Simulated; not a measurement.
# TiO2 monolayer (1T) under biaxial strain in the plane of the sheet

Aim: how do the optical modes of TiO2 monolayer (1T) shift and split under this strain?

Program: an electronic-structure code. Level of theory: DFT PBE, scalar-relativistic, plane waves, PAW; PAW set soft_1. Results are calculated unless marked as measured.

## 1. Set-up

The cell holds 3 atoms: 1 Ti and 2 O. Its edges and angles: a = 3.020 Å, b = 3.020 Å, c = 28.308 Å, α = 90.0°, β = 90.0°, γ = 120.0°. Vacuum lies along c. The height across the vacuum is the one that the program set for its solve, not the one typed.

## 2. A rough relaxation first

A rough relaxation comes first, because large forces or stress need no tight tolerances yet. The program lengthens the typed cell of 20.0 Å along the normal to 28.3 Å, as its cut-off of the electrostatics needs, and moves no atom.

input.yaml

```yaml
crystal:
  lattice:
    - [3.02, 0.0, 0.0]
    - [-1.51, 2.6154, 0.0]
    - [0.0, 0.0, 20.0]
  atoms:
    - { symbol: Ti, position: [0.0, 0.0, 0.5] }
    - { symbol: O, position: [0.333333, 0.666667, 0.55635] }
    - { symbol: O, position: [0.666667, 0.333333, 0.44365] }
  periodic: [true, true, false]
kpoints:
  mp_grid: { grid: [9, 9, 1] }
hamiltonian:
  xc: pbe
  pseudopotentials: { kind: paw, paw: { folder: soft_1 } }
scf:
  occupations: { method: gaussian, width: 0.1 }
output:
  forces: true
  stress: true
  eigenvalues: true
relax:
  adjacent_minimum: "off"
  f_tol: 0.05
  max_steps: 80
  cell: { stress_2d_tol: 0.02 }
```

Started as:

```bash
> dft run input.yaml --threads 4 --pin off --max-ram 16384MiB --backend cpu --events-out ev --progress --plain --runs-dir out
```

Numbers of over 12 decimals in the logs are rounded to 6 here.

Log:

```text
[...]
F+E_penalty+E_count = -3638.32568578 eV   max|allowed force component| = 9.891e-6 eV/Å   (the final SCF, on the basis selected at the relaxed cell)
  cell:  # Å, volume = 219.0692 Å³
    - [2.989309, 0.0, 0]
    - [-1.494654, 2.588817, 0]
    - [0, 0, 28.308]
  atoms:
    - { symbol: Ti, position: [0, 0, 0.353257] }
    - { symbol: O, position: [0.333333, 0.666667, 0.387346] }
    - { symbol: O, position: [0.666667, 0.333333, 0.319168] }
[key lines of the parts left out:]
SCF converged after 7 iterations
Free energy (F): -3638.325686 eV
Fermi energy:    -6.953006 eV
P = ½ c Tr σ = -0.0030 N/m
```

Wall time 9.1 s (4 threads of Arm Neoverse V1, shared host); peak memory 0.49 GiB; 32 s of CPU time.

Relaxation path:

```csv
step,energy less that of the first step (eV),largest force component (eV/Å),volume (Å³)
1,0.0000,2.8980,223.59
2,-0.4737,0.0010,230.76
3,-0.5394,0.0610,221.23
4,-0.5427,0.0136,219.03
5,-0.5427,0.0014,219.19
6*,-0.5410,0.0010,219.19
7,-0.5411,0.0000,219.07
8*,-0.5410,0.0000,219.07
```

Relaxation steps marked * repeat the geometry before them on a plane-wave basis chosen anew for their cell, so energy and pressure can jump there.

The run keeps the 12 symmetry operations that it works with, so distortions that break them were not tested.

```csv
cell as run,before,after,change
a (Å),3.020,2.989,-1.0 %
b (Å),3.020,2.989,-1.0 %
```

The atoms that moved most (Å, along periodic axes as changes of fractional coordinates times the final cell, across vacuum about the mean position):

```csv
atom,dx,dy,dz,length
O3,0.000,0.000,0.162,0.162
O2,0.000,0.000,-0.162,0.162
```

The relaxed structure:

```
Ti O
1.0
     2.98931    0.00000    0.00000
    -1.49465    2.58882    0.00000
     0.00000    0.00000   28.30800
Ti O
1 2
Direct
  0.00000 0.00000 0.35326
  0.33333 0.66667 0.38735
  0.66667 0.33333 0.31917
```

This step gave:

```
gap on the k-mesh : 2.752 eV
area per atom     : 2.58 Å²
```

The cell shrank by 1.0 % in its periodic edges. From the first step to the last the energy fell by 0.541 eV, across changes of basis, and the largest move was 0.16 Å (O3 and 1 other atom alike).

## 3. Bringing the structure to rest

The cell and atoms are relaxed, since residual forces and stress would shift the frequencies.

input.yaml

```yaml
crystal:
  lattice:
    - [2.9893087275, 0.0, 0.0]
    - [-1.4946543637, 2.5888172977, 0.0]
    - [0.0, 0.0, 28.308]
  atoms:
    - { symbol: Ti, position: [0.0, 0.0, 0.3532570298] }
    - { symbol: O, position: [0.3333333333, 0.6666666667, 0.3873456879] }
    - { symbol: O, position: [0.6666666667, 0.3333333333, 0.3191683718] }
  periodic: [true, true, false]
kpoints:
  mp_grid: { grid: [9, 9, 1] }
hamiltonian:
  xc: pbe
  pseudopotentials: { kind: paw, paw: { folder: soft_1 } }
scf:
  occupations: { method: gaussian, width: 0.02 }
output:
  forces: true
  stress: true
  eigenvalues: true
  write_density: true
  write_potential: true
  elf: true
  volumetric_format: npy
relax:
  adjacent_minimum: "off"
  f_tol: 0.005
  max_steps: 80
  cell: { stress_2d_tol: 0.02 }
```

Log:

```text
[...]
Crystal: 3 atoms, lattice volume = 219.069 Å³
Basis set: ecut = 420 eV, 4187 PW (Γ), exchange–correlation on 40×40×384 points (8 copies of the dense FFT grid, shifted against one another)
Bands: 16, of which v1, the nominal top of the filled ones, is band 12 counted from 1 (11 counted from 0)
Symmetry: 12 space group operations
[...]
k-points: 12 of 81
[...]
SCF iter   1: F=—  HF=-3642.857194 eV  |F-HF|=—  |Δ(HF+E_count)|=         —  Δρ=9.01e-2  dr2=1.87e1  ethr=3.10e-3  ⟨swp⟩=11.8  Hψ=1613  notcnv=0
[...]
SCF iter  11: F=-3638.325686 eV  HF=-3638.325686 eV  |F-HF|=3.64e-10  |Δ(HF+E_count)|=   4.55e-9  Δρ=4.33e-7  dr2=2.92e-10  ethr=2.45e-11  ⟨swp⟩=8.8  Hψ=1357  notcnv=0
SCF 1 converged in 11 iterations: F = -3638.325686 eV  dr2 = 2.92e-10
[...]
relax step   1: F+E_penalty+E_count = -3638.32568578 eV  Δ(F+E_penalty+E_count) = +0.000e0 eV  max|allowed force component| = 1.594e-5 eV/Å  Δτ_max = 0.0000 Å  P = -0.003 N/m  Ω = 219.069 Å³  fix = [c, alpha, beta]  reactions: c -0.000 N/m  (11 SCF iters, dr2 threshold 1.00e-7 eV, accepted)
[...]
SCF iter   5: F=-3638.325686 eV  HF=-3638.325686 eV  |F-HF|=1.50e-11  |Δ(HF+E_count)|=  9.46e-11  Δρ=3.34e-8  dr2=1.17e-12  ethr=1.00e-12  ⟨swp⟩=9.5  Hψ=1497  notcnv=0
SCF 2 converged in 5 iterations: F = -3638.325686 eV  dr2 = 1.17e-12
relax step   2: F+E_penalty+E_count = -3638.32568578 eV  Δ(F+E_penalty+E_count) = -1.523e-10 eV  max|allowed force component| = 8.858e-6 eV/Å  Δτ_max = 0.0000 Å  P = -0.003 N/m  Ω = 219.069 Å³  fix = [c, alpha, beta]  reactions: c -0.000 N/m  stress off target by 3.03e-3 N/m on what of the cell is left free  SCF on the basis re-selected at this cell (its energy is not comparable with the rows above)  (5 SCF iters)
basis re-selected at this cell: Δ(F+E_penalty+E_count) = -1.523e-10 eV, ΔP = +0.000 N/m vs the last step (what re-selecting the basis moved, of the pressure what is left beyond the Pulay correction that the steps carried, after the strain that the cell walked since its last selection, with what the two solves' SCF thresholds leave and, on support functions, any second-order correction that the steps lacked; it is no  [...]
WARN: The output density's exchange-correlation potential varies sharply where the density is thin. Do not read a vacuum level from v_tot or v_xc, or from such a field of the output density. On a cell that repeats whose density bears no net charge and no dipole along the vacuum's axis use v_es (v_loc + v_h of the components); under efield.dipole_correction with no amplitude use v_es + v_field, which holds any externa [...]
SCF converged after 5 iterations
Free energy (F): -3638.325686 eV
[...]
Internal energy: -3638.325686 eV  (E = F + TS)
E sigma→0 (E₀):  -3638.325686 eV
Fermi energy:    -6.956136 eV
[...]
--- 2D stress c σ (N/m, compression-positive) ---
       -0.003028      -0.000000       0.000000
       -0.000000      -0.003028      -0.000000
        0.000000       0.000000       0.000000
  P = ½ c Tr σ = -0.0030 N/m
--- Band table (eV; the first three rows and the last of 12) ---
  k-point 0: bands = [... 8 lower, -11.9103, -8.9306, -8.4668, -8.4668, -5.5803, -5.5803, -3.8748, -1.3987]
  k-point 1: bands = [... 8 lower, -11.7562, -9.0793, -8.7253, -8.6678, -5.4225, -5.3032, -3.9245, -1.7971]
  k-point 2: bands = [... 8 lower, -11.3513, -10.1356, -9.1887, -8.3471, -5.2219, -4.8248, -4.0960, -2.3110]
  k-point 11: bands = [... 8 lower, -11.0600, -9.7225, -9.7225, -9.3611, -5.3714, -4.3067, -4.3067, -2.0057]
--- Relaxed structure (1 steps of the walk, 1 accepted, 1 SCFs on fresh bases) ---
[...]
cell:  # Å, volume = 219.0692 Å³
    - [2.989309, -2.8867492721709652e-11, 0.0]
    - [-1.494654, 2.588817, 0.0]
    - [0.0, 0.0, 28.308]
  atoms:
    - { symbol: Ti, position: [0.0, 0.0, 0.353257] }
    - { symbol: O, position: [0.333333, 0.666667, 0.387346] }
    - { symbol: O, position: [0.666667, 0.333333, 0.319168] }
```

Run time: 2.6 s. Hardware: 4 threads; peak memory 0.48 GiB; 9.2 s of CPU time.

Little changed from the start: no atom moved by 0.005 Å and no cell edge by 0.1 %.

Electrostatic potential energy in the ac plane at fractional y = 0.000, with atoms of Ti within 0.2 Å of it. With pseudopotentials it is smooth inside the atoms' cores, unlike the true potential.

Values in eV, 24 rows by 15 columns, each cell a mean:
```
  0   0   0   0   0   0   0   0   0   0   0   0   0   0   0
  0   0   0   0   0   0   0   0   0   0   0   0   0   0   0
  0   0   0   0   0   0   0   0   0   0   0   0   0   0   0
  0   0   0   0   0   0   0   0   0   0   0   0   0   0   0
  0   0   0   0   0   0   0   0   0   0   0   0   0   0   0
  0   0   0   0   0   0   0   0   0   0   0   0   0   0   0
  0   0   0   0   0   0   0   0   0   0   0   0   0   0   0
  0   0   0   0   0   0   0   0   0   0   0   0   0   0   0
  0   0   0   0   0   0   0   0   0   0   0   0   0   0   0
  0   0   0   0   0   0   0   0   0   0   0   0   0   0   0
  0   0   0   0   0   0   0   0   0   0   0   0   0   0   0
  0   0   0   0   0   0   0   0   0   0   0   0   0   0   0
  0   0   0   0   0   0   0   0   0   0   0   0   0   0   0
 -1  -1  -1  -1   0   0   0   0   0   0   0   0  -1  -1  -1
-15 -14 -13 -11  -8  -6  -4  -4  -4  -5  -5  -8 -11 -13 -14
-27 -27 -27 -27 -25 -15  -9  -7  -7  -9 -15 -25 -27 -27 -27
-12 -12 -10  -8  -6  -4  -4  -3  -3  -4  -4  -6  -8 -10 -12
 -1  -1  -1   0   0   0   0   0   0   0   0   0   0  -1  -1
  0   0   0   0   0   0   0   0   0   0   0   0   0   0   0
  0   0   0   0   0   0   0   0   0   0   0   0   0   0   0
  0   0   0   0   0   0   0   0   0   0   0   0   0   0   0
  0   0   0   0   0   0   0   0   0   0   0   0   0   0   0
  0   0   0   0   0   0   0   0   0   0   0   0   0   0   0
  0   0   0   0   0   0   0   0   0   0   0   0   0   0   0
```
Columns run along a (3.0 Å; values clipped at the 3rd and 97th percentile), rows up along c (28.3 Å). Atoms in or near the plane, at fractional coordinates: Ti at (0.00, 0.35).

Valence density in the ac plane at fractional y = 0.000, with atoms of Ti within 0.2 Å of it. It is the smooth field of the valence electrons, not physical close to the nuclei.

Values in units of 1e0 e/Å³, 24 rows by 15 columns, each cell a mean:
```
0.0 0.0 0.0 0.0 0.0 0.0 0.0 0.0 0.0 0.0 0.0 0.0 0.0 0.0 0.0
0.0 0.0 0.0 0.0 0.0 0.0 0.0 0.0 0.0 0.0 0.0 0.0 0.0 0.0 0.0
0.0 0.0 0.0 0.0 0.0 0.0 0.0 0.0 0.0 0.0 0.0 0.0 0.0 0.0 0.0
0.0 0.0 0.0 0.0 0.0 0.0 0.0 0.0 0.0 0.0 0.0 0.0 0.0 0.0 0.0
0.0 0.0 0.0 0.0 0.0 0.0 0.0 0.0 0.0 0.0 0.0 0.0 0.0 0.0 0.0
0.0 0.0 0.0 0.0 0.0 0.0 0.0 0.0 0.0 0.0 0.0 0.0 0.0 0.0 0.0
0.0 0.0 0.0 0.0 0.0 0.0 0.0 0.0 0.0 0.0 0.0 0.0 0.0 0.0 0.0
0.0 0.0 0.0 0.0 0.0 0.0 0.0 0.0 0.0 0.0 0.0 0.0 0.0 0.0 0.0
0.0 0.0 0.0 0.0 0.0 0.0 0.0 0.0 0.0 0.0 0.0 0.0 0.0 0.0 0.0
0.0 0.0 0.0 0.0 0.0 0.0 0.0 0.0 0.0 0.0 0.0 0.0 0.0 0.0 0.0
0.0 0.0 0.0 0.0 0.0 0.0 0.0 0.0 0.0 0.0 0.0 0.0 0.0 0.0 0.0
0.0 0.0 0.0 0.0 0.0 0.0 0.0 0.0 0.0 0.0 0.0 0.0 0.0 0.0 0.0
0.0 0.0 0.0 0.0 0.0 0.0 0.0 0.0 0.0 0.0 0.0 0.0 0.0 0.0 0.0
0.0 0.0 0.0 0.0 0.0 0.0 0.0 0.0 0.0 0.0 0.0 0.0 0.0 0.0 0.0
0.8 0.7 0.4 0.3 0.2 0.3 0.4 0.4 0.4 0.4 0.3 0.2 0.3 0.4 0.7
8.6 7.6 5.0 2.2 0.7 0.4 0.3 0.3 0.3 0.3 0.4 0.7 2.2 5.0 7.6
0.3 0.3 0.2 0.2 0.2 0.2 0.3 0.4 0.4 0.3 0.2 0.2 0.2 0.2 0.3
0.0 0.0 0.0 0.0 0.0 0.0 0.0 0.0 0.0 0.0 0.0 0.0 0.0 0.0 0.0
0.0 0.0 0.0 0.0 0.0 0.0 0.0 0.0 0.0 0.0 0.0 0.0 0.0 0.0 0.0
0.0 0.0 0.0 0.0 0.0 0.0 0.0 0.0 0.0 0.0 0.0 0.0 0.0 0.0 0.0
0.0 0.0 0.0 0.0 0.0 0.0 0.0 0.0 0.0 0.0 0.0 0.0 0.0 0.0 0.0
0.0 0.0 0.0 0.0 0.0 0.0 0.0 0.0 0.0 0.0 0.0 0.0 0.0 0.0 0.0
0.0 0.0 0.0 0.0 0.0 0.0 0.0 0.0 0.0 0.0 0.0 0.0 0.0 0.0 0.0
0.0 0.0 0.0 0.0 0.0 0.0 0.0 0.0 0.0 0.0 0.0 0.0 0.0 0.0 0.0
```
Columns run along a (3.0 Å), rows up along c (28.3 Å). Atoms in or near the plane, at fractional coordinates: Ti at (0.00, 0.35).

ELF in the ac plane at fractional y = 0.000, with atoms of Ti within 0.2 Å of it. It is the smooth field of the valence electrons, not physical close to the nuclei.

Ten even steps from '0' (0.00) to '9' (0.72), each cell a mean:
```
000000000000000
000000000000000
000000000000000
000000000000000
000000000000000
000000000000000
000000000000000
000000000000000
000000000000000
000000000000000
000000000000000
000000000000000
000000000000000
000001222210000
222236899863222
999731244213799
111136888863111
000001111110000
000000000000000
000000000000000
000000000000000
000000000000000
000000000000000
000000000000000
```
Columns run along a (3.0 Å), rows up along c (28.3 Å). Atoms in or near the plane, at fractional coordinates: Ti at (0.00, 0.35).

## 4. Tight relaxation

Phonons need small forces and stress, so the relaxation is finished with tight tolerances on 9×9×1 k points.

Edit input.yaml of step 3 so:

```diff
@@ -16,3 +16,3 @@
 scf:
-  occupations: { method: gaussian, width: 0.02 }
+  occupations: { method: fixed }
 output:
@@ -27,4 +27,4 @@
   adjacent_minimum: "off"
-  f_tol: 0.005
-  max_steps: 80
-  cell: { stress_2d_tol: 0.02 }
+  f_tol: 0.001
+  max_steps: 60
+  cell: { stress_2d_tol: 0.002 }
```

Log:

```text
[...]
Crystal: 3 atoms, lattice volume = 219.069 Å³
Basis set: ecut = 420 eV, 4187 PW (Γ), exchange–correlation on 40×40×384 points (8 copies of the dense FFT grid, shifted against one another)
Bands: 16, of which v1, the nominal top of the filled ones, is band 12 counted from 1 (11 counted from 0)
Symmetry: 12 space group operations
[...]
k-points: 12 of 81
[...]
--- Relaxed structure (2 steps of the walk, 2 accepted, 1 SCFs on fresh bases) ---
[...]
cell:  # Å, volume = 219.0639 Å³
    - [2.989273, -2.8867145361074408e-11, 0]
    - [-1.494636, 2.588786, 0]
    - [0, 0, 28.308]
  atoms:
    - { symbol: Ti, position: [0, 0, 0.353257] }
    - { symbol: O, position: [0.333333, 0.666667, 0.387346] }
    - { symbol: O, position: [0.666667, 0.333333, 0.319168] }
[key lines of the parts left out:]
SCF converged after 10 iterations
Free energy (F): -3638.325688 eV
Fermi energy:    -8.332382 eV
P = ½ c Tr σ = -0.0010 N/m
```

It took 3.6 s on 4 threads; peak memory 0.48 GiB.

Little changed from the start: no atom moved by 0.005 Å and no cell edge by 0.1 %.

Electrostatic potential energy in the ac plane at fractional y = 0.000, with atoms of Ti within 0.2 Å of it. With pseudopotentials it is smooth inside the atoms' cores, unlike the true potential.

Ten even steps from '0' (-27 eV) to '9' (0 eV), each cell a mean:
```
999999999999999
999999999999999
999999999999999
999999999999999
999999999999999
999999999999999
999999999999999
999999999999999
999999999999999
999999999999999
999999999999999
999999999999999
999999999999999
999999999999999
444577888877554
000004677640000
556778888887765
999999999999999
999999999999999
999999999999999
999999999999999
999999999999999
999999999999999
999999999999999
```
Columns run along a (3.0 Å; values clipped at the 3rd and 97th percentile), rows up along c (28.3 Å). Atoms in or near the plane, at fractional coordinates: Ti at (0.00, 0.35).

ELF in the ac plane at fractional y = 0.000, with atoms of Ti within 0.2 Å of it. It is the smooth field of the valence electrons, not physical close to the nuclei.

Ten even steps from '_' (0.00) to '@' (0.72), each cell a mean:
```
______________________________
______________________________
______________________________
______________________________
______________________________
______________________________
______________________________
______________________________
______________________________
______________________________
______________________________
______________________________
______________________________
__________..::::::::..________
::::::::--**%%@@@@%%**--::::::
@@@@@@##--..::====::..--##@@@@
........--**%%%%%%%%**--......
__________............________
______________________________
______________________________
______________________________
______________________________
______________________________
______________________________
```
Columns run along a (3.0 Å), rows up along c (28.3 Å). Atoms in or near the plane, at fractional coordinates: Ti at (0.00, 0.35).

Valence density in the ac plane at fractional y = 0.000, with atoms of Ti within 0.2 Å of it. It is the smooth field of the valence electrons, not physical close to the nuclei.

Ten steps, logarithmic in the rise over the least value, from '0' (0.00 × 1e0 e/Å³) to '9' (8.63 × 1e0 e/Å³), each cell a mean:
```
000000000000000
000000000000000
000000000000000
000000000000000
000000000000000
000000000000000
000000000000000
000000000000000
000000000000000
000000000000000
000000000000000
000000000000000
000000000000000
000000000000000
443323333332334
998743333334789
332222333322223
000000000000000
000000000000000
000000000000000
000000000000000
000000000000000
000000000000000
000000000000000
```
Columns run along a (3.0 Å), rows up along c (28.3 Å). Atoms in or near the plane, at fractional coordinates: Ti at (0.00, 0.35).

The largest force component left is 0.15 meV/Å, within the tolerances set.

(Part 1 of 2 ends here.)

[Logs are printed without paths, hosts, clocks, repeated set-up lines and the standing remarks that a program may print on its own settings, such as how far it seeks lower states.]

[Hosts, paths, dates, database ids (printed as entryN), source tags and the programs' standing remarks are cut or masked in the printed files.]
